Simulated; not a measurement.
**Li (P6/mmm)**

All numbers below come from DFT PBE, scalar-relativistic, plane waves, PAW.

Settings: cutoff 420 eV, Γ-centred mesh 8×6×8 on the computed 8-atom cell, Gaussian smearing of 0.10 eV; no spin polarisation.

The structure is relaxed at this level of theory with its symmetry kept, and needn't be the ground state of this composition.

```cif
data_structure
_symmetry_space_group_name_H-M 'P6/mmm'
_symmetry_Int_Tables_number 191
_cell_length_a 2.9378
_cell_length_b 2.9378
_cell_length_c 2.7105
_cell_angle_alpha 90.000
_cell_angle_beta 90.000
_cell_angle_gamma 120.000
_cell_volume 20.26
loop_
_atom_site_label
_atom_site_type_symbol
_atom_site_symmetry_multiplicity
_atom_site_Wyckoff_symbol
_atom_site_fract_x
_atom_site_fract_y
_atom_site_fract_z
_atom_site_occupancy
Li1 Li 1 a 0.00000 0.00000 0.00000 1
```

```json
{
  "Space group": "P6/mmm (No. 191)",
  "Volume per atom": "20.25 Å³",
  "Energy over the standard state (uncorrected)": "+0.065 eV/atom",
  "Kohn–Sham band gap": "none (metal)",
  "Density of states at the Fermi level": "3.2 states/eV per cell"
}
```

Another cell of Li relaxed alike, in P-6m2, lies 44 meV/atom lower, so this cell isn't the stable form at this level.

The cell was reached from a generator's guess, though it ends in a space group that the Crystallography Open Database lists for this formula.

Wall times, where recorded: PBE cell relaxation (2 runs, 3 to 8 atoms), 22 to 33 s each; PBE single point (8 atoms), 28 s. They ran on one thread of Arm Neoverse V2 or Intel Xeon 6975P-C (Granite Rapids). The times give a sense of scale, and aren't a controlled comparison. The hosts were shared with other jobs. The program was a development build.
